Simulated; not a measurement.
The cell is a 6-atom cell of ZrTiO₄ built on the anatase structure (relaxed group I-4m2); cell and atoms were relaxed with r2SCAN. The symmetry is I-4m2 (No. 119, tetragonal); conventional cell a = 3.895 Å, c = 10.171 Å, 12.86 Å³ an atom. Zr has 6 O at 2.03–2.18 Å; Ti has 6 O at 1.97–1.98 Å; O has 1 Ti at 1.97 Å and 2 Zr at 2.03 Å; O has 2 Ti at 1.98 Å and 1 Zr at 2.18 Å.

3 runs of the program on this cell differ in the functional (and in the settings that go with it). Levels are in eV from each run's valence top; v1 is the last filled band, c1 the first empty one.

Run A, mean stress -2.3 GPa (compression positive):
```tsv
point	v4	v3	v2	v1	c1	c2
Γ	-1.12	-1.11	-0.48	-0.48	4.48	6.04
X	-2.28	-2.27	-0.66	0.00	5.74	6.07
P	-2.10	-1.45	-1.07	-0.06	5.87	5.95
N	-1.87	-1.15	-0.96	-0.87	5.67	5.95
M	-1.35	-1.25	-0.22	-0.22	4.59	6.02
S	-1.50	-1.26	-0.92	-0.91	5.65	5.90
```

Run B, mean stress -2.2 GPa (compression positive):
```tsv
point	v4	v3	v2	v1	c1	c2
Γ	-1.13	-1.11	-0.49	-0.49	3.73	5.26
X	-2.27	-2.26	-0.66	0.00	4.97	5.28
P	-2.10	-1.45	-1.07	-0.06	5.09	5.17
N	-1.85	-1.14	-0.96	-0.87	4.90	5.17
M	-1.35	-1.24	-0.23	-0.23	3.83	5.24
S	-1.50	-1.26	-0.92	-0.92	4.88	5.12
```

Run C, mean stress 0.0 GPa (compression positive):
```tsv
point	v4	v3	v2	v1	c1	c2
Γ	-1.05	-1.05	-0.49	-0.49	2.62	3.98
X	-2.15	-2.13	-0.62	0.00	3.69	3.98
P	-1.96	-1.37	-1.02	-0.06	3.81	3.88
N	-1.74	-1.08	-0.89	-0.82	3.65	3.87
M	-1.26	-1.16	-0.24	-0.24	2.69	3.95
S	-1.40	-1.19	-0.87	-0.85	3.65	3.83
```

Question: Match the runs to r2SCAN, HSE06, PBE0.

Answer: A is PBE0, B is HSE06, C is r2SCAN. In order of the gap: r2SCAN 2.62, HSE06 3.73, PBE0 4.48 eV. The stress vanishes for r2SCAN, which relaxed the cell.

These are computed values for a spin-unpolarised cell that may be hypothetical; none is a measurement.

The program warns that its thresholds are loose for a hybrid's stress.

Wall-clock times with 6 atoms in the input: PBE band structure, 16 s on 2 threads; r2SCAN single point, 26 s on 2 threads; PBE relaxation, 35 s on 2 threads; r2SCAN relaxation, 45 s on 2 threads; HSE06 single point, 84 s on one NVIDIA H100 GPU, with 2 threads; PBE0 single point, 1.7 min on one NVIDIA H100 GPU, with 2 threads. They ran on 2 threads of AMD EPYC 7R13 (Zen 3), plus one NVIDIA H100 GPU for 2 of the runs. This isn't a like-for-like benchmark. The hosts were shared, so the times are rough. The program was a development build.
